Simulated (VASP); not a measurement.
Crystal: Sc2C.

```
CELL_PARAMETERS angstrom
0.00000 2.82095 2.82095
2.82095 0.00000 2.82095
2.82095 2.82095 0.00000
ATOMIC_POSITIONS crystal
Sc 0.75000 0.75000 0.75000
Sc 0.25000 0.25000 0.25000
C 0.00000 0.00000 0.00000
```

The cell was built by a generator and needn't be a form met in nature.

```yaml
Program: VASP 6.6.1
Task: relaxation of cell and atoms
Functional: PBEsol
Dispersion: D3(BJ)
Potentials_or_basis: VASP PAW PBE potentials, release 64 (Sc_sv, C)
Cutoff: 600 eV
k_mesh: 8 × 8 × 8
Occupations: fermi-dirac, width 0.05 eV
Spin: no spin polarisation
```

At the start: pressure -7.7 GPa; volume 14.97 Å³/atom.

How do energy, volume and symmetry change on relaxing?

Over 3 steps the energy falls by 23.6 meV/atom and the volume is 14.04 Å³/atom (-6.2 %); space group Fm-3m (No. 225, to 0.05 Å).

Step by step:
| step | energy change (eV) | largest force (eV/Å) | pressure (GPa) | volume (Å³) |
| --- | --- | --- | --- | --- |
| 1 | 0.0000 | 0.0000 | -7.69 | 44.90 |
| 2 | -0.0391 | 0.0000 | 6.12 | 40.39 |
| 3 | -0.0707 | 0.0000 | -0.02 | 42.11 |

Final structure:
```cif
data_structure
_symmetry_space_group_name_H-M 'P 1'
_symmetry_Int_Tables_number 1
_cell_length_a 3.9051
_cell_length_b 3.9051
_cell_length_c 3.9051
_cell_angle_alpha 60.000
_cell_angle_beta 60.000
_cell_angle_gamma 60.000
_cell_volume 42.11
loop_
_atom_site_label
_atom_site_type_symbol
_atom_site_fract_x
_atom_site_fract_y
_atom_site_fract_z
_atom_site_occupancy
Sc1 Sc 0.75000 0.75000 0.75000 1
Sc2 Sc 0.25000 0.25000 0.25000 1
C1 C 0.00000 0.00000 0.00000 1
```

Caveat: the PAW data sets were made with another functional, which shifts forces and pressure a little; pairwise dispersion overbinds metals, which lowers pressure and volume.

The PBEsol+D3(BJ) cell relaxation behind this (3 atoms in its input) took 66 s of wall time on one MPI rank of Intel Xeon Platinum 8488C (Sapphire Rapids). Command: `mpirun -np 1 vasp_std > vasp.out`. The host was shared, so the time is rough.
